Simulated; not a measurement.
All numbers below come from an electronic-structure code, DFT PBE, scalar-relativistic, plane waves, PAW. Settings: cutoff 420 eV, Γ-centred meshes spaced at most about 0.3 Å⁻¹, and about 0.25 Å⁻¹ or finer for metals (2π included), Gaussian smearing. No spin polarisation in the final relaxations.

Temperature and zero-point effects are left out. All come from trial cells, and lower structures may exist.

Question: Order these relaxed structures of SnBrCl3 by energy, lowest first, with the energy over the lowest of them.
A.

```cif
data_structure
_symmetry_space_group_name_H-M 'Pm-3m'
_symmetry_Int_Tables_number 221
_cell_length_a 5.3547
_cell_length_b 5.3547
_cell_length_c 5.3547
_cell_angle_alpha 90.000
_cell_angle_beta 90.000
_cell_angle_gamma 90.000
_cell_volume 153.53
loop_
_atom_site_label
_atom_site_type_symbol
_atom_site_symmetry_multiplicity
_atom_site_Wyckoff_symbol
_atom_site_fract_x
_atom_site_fract_y
_atom_site_fract_z
_atom_site_occupancy
Sn1 Sn 1 a 0.00000 0.00000 0.00000 1
Br1 Br 1 b 0.50000 0.50000 0.50000 1
Cl1 Cl 3 c 0.50000 0.50000 0.00000 1
```

B.

```cif
data_structure
_symmetry_space_group_name_H-M 'P4mm'
_symmetry_Int_Tables_number 99
_cell_length_a 4.8758
_cell_length_b 4.8758
_cell_length_c 8.0715
_cell_angle_alpha 90.000
_cell_angle_beta 90.000
_cell_angle_gamma 90.000
_cell_volume 191.89
loop_
_atom_site_label
_atom_site_type_symbol
_atom_site_symmetry_multiplicity
_atom_site_Wyckoff_symbol
_atom_site_fract_x
_atom_site_fract_y
_atom_site_fract_z
_atom_site_occupancy
Sn1 Sn 1 b 0.50000 0.50000 0.43804 1
Br1 Br 1 a 0.00000 0.00000 0.92899 1
Cl1 Cl 2 c 0.50000 0.00000 0.29104 1
Cl2 Cl 1 a 0.00000 0.00000 0.65909 1
```

C.

```cif
data_structure
_symmetry_space_group_name_H-M 'R3m:H'
_symmetry_Int_Tables_number 160
_cell_length_a 7.3356
_cell_length_b 7.3356
_cell_length_c 12.8125
_cell_angle_alpha 90.000
_cell_angle_beta 90.000
_cell_angle_gamma 120.000
_cell_volume 597.08
loop_
_atom_site_label
_atom_site_type_symbol
_atom_site_symmetry_multiplicity
_atom_site_Wyckoff_symbol
_atom_site_fract_x
_atom_site_fract_y
_atom_site_fract_z
_atom_site_occupancy
Sn1 Sn 3 a 0.33333 0.66667 0.78545 1
Br1 Br 3 a 0.33333 0.66667 0.07540 1
Cl1 Cl 9 b 0.67535 0.83767 0.23750 1
```

D.

```cif
data_structure
_symmetry_space_group_name_H-M 'Pm-3m'
_symmetry_Int_Tables_number 221
_cell_length_a 5.2530
_cell_length_b 5.2530
_cell_length_c 5.2530
_cell_angle_alpha 90.000
_cell_angle_beta 90.000
_cell_angle_gamma 90.000
_cell_volume 144.95
loop_
_atom_site_label
_atom_site_type_symbol
_atom_site_symmetry_multiplicity
_atom_site_Wyckoff_symbol
_atom_site_fract_x
_atom_site_fract_y
_atom_site_fract_z
_atom_site_occupancy
Sn1 Sn 1 b 0.50000 0.50000 0.50000 1
Br1 Br 1 a 0.00000 0.00000 0.00000 1
Cl1 Cl 3 c 0.00000 0.50000 0.50000 1
```

Answer: B (0 meV/atom), D (139 meV/atom), C (170 meV/atom), A (681 meV/atom). Forms: B P4mm; D cubic perovskite type, Pm-3m; C R3m; A cubic perovskite type, Pm-3m. Counting Br or Cl atoms around Sn (for each partner element, those within 1.25 times its shortest distance or 1.15 times the sum of covalent radii, where it is the nearest in units of that sum or under 1.3; the shortest distance is added where it is long for a bond): B has Sn 4; D has Sn 6; C has Sn 3; A has Sn 12 from 3.8 Å.

No dispersion correction is applied, so the spacing and binding between layers, chains or molecules are poorly described (P4mm, R3m), and this can change margins and order among such cells. A magnetic state wasn't ruled out in cells without spin, among them Pm-3m at 29.0 Å³/atom, R3m. Cells relaxed within their symmetry can be saddle points. Some types were kept out of the candidates beforehand, so the set may lack a known form.

Run times: 4 of the runs behind this (PBE cell relaxation; inputs of 5 atoms) took 14 to 95 s of wall time each, on one thread of Intel Xeon Platinum 8488C (Sapphire Rapids). Launch command: `dft run input.yaml --threads 1 --pin off --max-ram 2560MiB --backend cpu --events-out ev --progress --plain --runs-dir out`. The hosts were shared, and the program was a development build.
